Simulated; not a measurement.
Method: DFT PBE, scalar-relativistic, plane waves, PAW. Settings: cutoff 420 eV, Γ-centred meshes spaced at most about 0.3 Å⁻¹, and about 0.25 Å⁻¹ or finer for metals (2π included), Gaussian smearing. No spin polarisation.

Temperature and zero-point effects are left out.

Question: Which of these relaxed structures of Si₄N is the lowest in energy?
A.

```
Si N
1.0
     2.76518    0.00000    0.00000
    -0.97213    5.63837    0.00000
    -0.37094   -1.19798    9.04213
Si N
8 2
Direct
  0.31239 0.13051 0.21452
  0.05092 0.63657 0.07771
  0.40125 0.44740 0.43881
  0.11126 0.77128 0.33247
  0.12423 0.07295 0.55737
  0.69966 0.68992 0.67653
  0.46974 0.33990 0.80627
  0.67024 0.98082 0.88620
  0.17235 0.94088 0.01247
  0.48797 0.48978 0.99766
```

B.

```
Si N
1.0
     3.35323    1.93599    1.78543
    -3.35323    1.93599    1.78543
     0.00000   -3.87198    1.78543
Si N
4 1
Direct
  0.71211 0.16375 0.71211
  0.71211 0.71211 0.16375
  0.16375 0.71211 0.71211
  0.32318 0.32318 0.32318
  0.99135 0.99135 0.99135
```

C.

```
Si N
1.0
    -3.28131    3.28131    1.49625
     3.28131   -3.28131    1.49625
     3.28131    3.28131   -1.49625
Si N
4 1
Direct
  0.50000 0.23065 0.73065
  0.23065 0.50000 0.73065
  0.50000 0.76935 0.26935
  0.76935 0.50000 0.26935
  0.00000 0.00000 0.00000
```

Answer: A. The next of these, B, lies 101 meV/atom higher. Forms: A P1; B R3m; C I4/mmm. Counting Si atoms around N (those within 1.25 times the shortest such distance or 1.15 times the sum of covalent radii; the shortest distance is added where it is long for a bond; a slash parts the counts of unlike sites): A has N 3/4; B has N 4; C has N 8 from 2.3 Å. A holds Si–Si nets (shortest 2.35 Å); B holds Si–Si units of three or more atoms (shortest 2.39 Å); C holds Si–Si bonds in all directions (shortest 2.50 Å). Origin: A, invented, then shaken at random and relaxed again; B and C, invented. Even the lowest of the cells shown lies +0.09 eV/atom against the elements.

Cells relaxed within their symmetry can be saddle points. Some types were kept out of the candidates beforehand, so the set may lack a known form.
